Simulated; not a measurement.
Level of theory: DFT PBE, scalar-relativistic, plane waves, PAW. All cells share a 420 eV cutoff and Γ-centred k meshes spaced at most about 0.3 Å⁻¹ (about 0.25 or finer for metals, 2π included). No spin polarisation.

All energies are static (0 K, no zero-point motion).

Two relaxed structures of Nb2Si2O:

A.

```yaml
crystal:
  lattice:
    - [3.51650, 0.00000, 0.00000]
    - [-1.75825, 3.04538, 0.00000]
    - [0.00000, 0.00000, 6.70270]
  atoms:
    - { symbol: Nb, position: [0.33333, 0.66667, 0.15385] }
    - { symbol: Nb, position: [0.66667, 0.33333, 0.84615] }
    - { symbol: Si, position: [0.33333, 0.66667, 0.58587] }
    - { symbol: Si, position: [0.66667, 0.33333, 0.41413] }
    - { symbol: O, position: [0.00000, 0.00000, 0.00000] }
```

B.

```yaml
crystal:
  lattice:
    - [-1.64453, 1.64453, 6.77871]
    - [1.64453, -1.64453, 6.77871]
    - [1.64453, 1.64453, -6.77871]
  atoms:
    - { symbol: Nb, position: [0.39795, 0.39795, 0.00000] }
    - { symbol: Nb, position: [0.60205, 0.60205, 0.00000] }
    - { symbol: Si, position: [0.75000, 0.25000, 0.50000] }
    - { symbol: Si, position: [0.25000, 0.75000, 0.50000] }
    - { symbol: O, position: [0.00000, 0.00000, 0.00000] }
```

Task: Which is lower in energy, and by how much?

Result: A is lower, by 0.32 eV/atom. A has space group P-3m1 (No. 164), 14.4 Å³/atom and no gap on its mesh; B has space group I4/mmm (No. 139), 14.7 Å³/atom and no gap. Counting Nb or Si atoms around O (for each partner element, those within 1.25 times its shortest distance or 1.15 times the sum of covalent radii, where it is the nearest in units of that sum or under 1.3), A has O 6 and B has O 8. A and B both hold Si–Si nets. Both come from invented guesses. Shaken at random and relaxed again, A falls into a cell with space group C2/m (No. 12), 7 meV/atom lower and the lowest form computed, so it is a saddle point or a shallow minimum.

A magnetic state wasn't ruled out in cells without spin, among them P-3m1, I4/mmm. Cells without such a test can be saddle points. Some candidate types were left out of the draw beforehand, so a known form may be missing.
